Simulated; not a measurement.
**NaSeF, relaxation**

Run with:

```bash
dft run input.yaml --threads 2 --pin off --max-ram 3584MiB --backend cpu --events-out ev --progress --plain --runs-dir out
```

input.yaml:

```yaml
crystal:
  lattice:
    - [2.881006, 2.934079, 0.0]
    - [2.881006, -2.934079, 0.0]
    - [1.666813, 0.0, -6.779396]
  atoms:
    - { symbol: Na, position: [0.30035, 0.30035, 0.78892] }
    - { symbol: Na, position: [0.69965, 0.69965, 0.21108] }
    - { symbol: Se, position: [0.86221, 0.86221, 0.61727] }
    - { symbol: Se, position: [0.13779, 0.13779, 0.38273] }
    - { symbol: F, position: [0.2581, 0.7419, 0.0] }
    - { symbol: F, position: [0.7419, 0.2581, 0.0] }
  symmetry: { tolerance: 0.0003 }
kpoints:
  mp_grid: { grid: [5, 5, 3], shift: [0, 0, 0] }
magnetization:
  spin_polarized: false
scf:
  occupations: { method: cold, width: 0.2094 }
  lower_state_search: "off"
hamiltonian:
  pseudopotentials: { kind: paw }
  xc: r2scan
basis:
  ecutwfc: 500
  fft_grid_basis: typed
relax:
  max_steps: 40
  cell: { p_target: 0.0 }
  f_tol: 0.03
output:
  forces: true
  stress: true
  eigenvalues: true
  bader: true
  populations: true
  elf: true
  write_potential: true
  volumetric_format: npy
  dos:
    e_range: [-12, 8]
    de: 0.05
    projected: { site_lists: { F: [F], Na: [Na], Se: [Se] } }
  write_density: true
checkpoint:
  read: saved_state
```

Origin of the cell: a known structure type with other elements, at an estimated volume, so it need not be a known compound.

The saved state is a converged single point of the same cell.

Steps («new basis» is an SCF on plane waves selected anew at the same cell):

| step | ΔF (meV/atom) | max force component (eV/Å) | P (GPa) | volume (Å³) | SCF iterations | step was |
| --- | --- | --- | --- | --- | --- | --- |
| 1 | 0.0 | 5.719 | 3.75 | 114.61 | 7 | accepted |
| 2 | -244.4 | 1.216 | -3.55 | 114.33 | 9 | accepted |
| 3 | -339.4 | 1.352 | -2.93 | 112.59 | 8 | accepted |
| 4 | -409.7 | 1.342 | -2.11 | 110.30 | 8 | accepted |
| 5 | -465.5 | 0.433 | 1.71 | 106.80 | 7 | accepted |
| 6 | -481.1 | 0.752 | 0.17 | 110.38 | 9 | accepted |
| 7 | -490.9 | 0.060 | 0.59 | 114.21 | 6 | accepted |
| 8 | -492.4 | 0.058 | -0.03 | 118.13 | 6 | accepted |
| 9 | -492.6 | 0.012 | 0.09 | 118.97 | 6 | accepted |
| 10 | -492.6 | 0.009 | -0.01 | 119.08 | 5 | accepted |
| 11 | -492.8 | 0.010 | 0.01 | 119.08 | 7 | new basis |

The starting structure.

Space group C2/m (No. 12); the run's cell has a = 4.112 Å, b = 4.112 Å, c = 6.981 Å, α = 80.37°, β = 80.37°, γ = 91.05°. Shortest distances: Se–Se 1.99 Å, F–Na 2.50 Å, F–F 2.84 Å, Na–Se 3.04 Å, F–Se 3.29 Å.

After:

Space group C2/m (No. 12); the run's cell has a = 4.225 Å, b = 4.225 Å, c = 6.721 Å, α = 85.51°, β = 85.51°, γ = 86.75°. Shortest distances: F–Na 2.16 Å, Se–Se 2.23 Å, F–F 2.88 Å, Na–Na 3.03 Å, Na–Se 3.32 Å.

```yaml
crystal:
  lattice:
    - [3.06220, 2.90170, 0.23189]
    - [3.06220, -2.90170, 0.23189]
    - [1.22598, 0.00000, -6.60776]
  atoms:
    - { symbol: Na, position: [0.25617, 0.25617, 0.93362] }
    - { symbol: Na, position: [0.74383, 0.74383, 0.06638] }
    - { symbol: Se, position: [0.82003, 0.82003, 0.54775] }
    - { symbol: Se, position: [0.17997, 0.17997, 0.45225] }
    - { symbol: F, position: [0.25196, 0.74804, 0.00000] }
    - { symbol: F, position: [0.74804, 0.25196, 0.00000] }
```

* Free energy lowered by: 492.8 meV/atom
* Volume change: 3.89 %
* Final pressure: 0.01 GPa
* Relaxation steps listed: 11

Caveats: the given cell is far from equilibrium, with atoms too close or a volume far off; the k mesh is coarse if the cell is a metal; the relaxation held the start's symmetry, so the end may be a saddle point; wide smearing.

It ran for 2.4 min on 2 threads of Intel(R) Xeon(R) Platinum 8259CL CPU @ 2.50GHz (Skylake/Cascade Lake) (shared host), peak memory 0.82 GiB, from a saved density.
